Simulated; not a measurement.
Start of a relaxation of Zn3Se2S:

```cif
data_structure
_symmetry_space_group_name_H-M 'P 1'
_symmetry_Int_Tables_number 1
_cell_length_a 3.8797
_cell_length_b 3.8797
_cell_length_c 19.0394
_cell_angle_alpha 90.000
_cell_angle_beta 90.000
_cell_angle_gamma 120.000
_cell_volume 248.19
loop_
_atom_site_label
_atom_site_type_symbol
_atom_site_fract_x
_atom_site_fract_y
_atom_site_fract_z
_atom_site_occupancy
Zn1 Zn 0.33333 0.66667 0.00000 1
Zn2 Zn 0.33333 0.66667 0.33333 1
Zn3 Zn 0.33333 0.66667 0.66667 1
Zn4 Zn 0.66667 0.33333 0.16667 1
Zn5 Zn 0.66667 0.33333 0.50000 1
Zn6 Zn 0.66667 0.33333 0.83333 1
Se1 Se 0.33333 0.66667 0.12833 1
Se2 Se 0.33333 0.66667 0.79500 1
Se3 Se 0.66667 0.33333 0.29500 1
Se4 Se 0.66667 0.33333 0.62833 1
S1 S 0.33333 0.66667 0.46167 1
S2 S 0.66667 0.33333 0.96167 1
```

Theory: DFT PBE, scalar-relativistic, plane waves, PAW. Cutoff 420 eV, Gaussian smearing, Γ-centred meshes. Cell and atoms relax first on a coarse mesh and then on a converged one. In between, the cell is made exact in the group found at 0.06 Å. The steps can't lower the symmetry of their start. No spin polarisation.

A guess keeps its type if space group and coordination stay and the shape of the cell changes little (axis ratios within about 15 %, angles within 6°); the volume may change.

Question: Does it keep its structure type, or change into something else?

Answer: It keeps its type. The symmetry stays P6_3mc (No. 186). The volume per atom grows by 8.4 %, from 20.7 to 22.4 Å³. The shortest distance goes from 2.36 Å (Zn–S and Zn–Se) to 2.36 Å (Zn–S). The ratio c/a of the conventional cell changes by a factor of 1.00. Counting neighbours within 15 % of an atom's shortest distance, the start has S 4, Se 4, Zn 4 and the end S 4, Se 4, Zn 4.

Energies over the elements count from the elements' standard structures at the same level, with no fitted energy shifts.

Question: At what energy does it end?

Answer: −0.735 eV/atom. Whether it is stable depends on the other phases of the system, which aren't compared here.

The last run used a 12×12×2 mesh (in the run's order of axes) for its 12-atom cell and Gaussian smearing of 0.02 eV. The reference forms of S and Se are held partly by dispersion forces, which this level lacks. Symmetry constrained the relaxation, so the result can be a saddle point.

Wall-clock times with 12 atoms in the input, where recorded: PBE single point, 13 s; PBE cell relaxation (2 runs), 1.7 to 6 min each. They ran on one thread of AMD EPYC 7R43 (Zen 3). Launch command: `dft run input.yaml --threads 1 --pin off --max-ram 2560MiB --backend cpu --events-out ev --progress --plain --runs-dir out`. The times give a sense of scale, and aren't a controlled comparison. The hosts were shared with other jobs. The program was a development build.
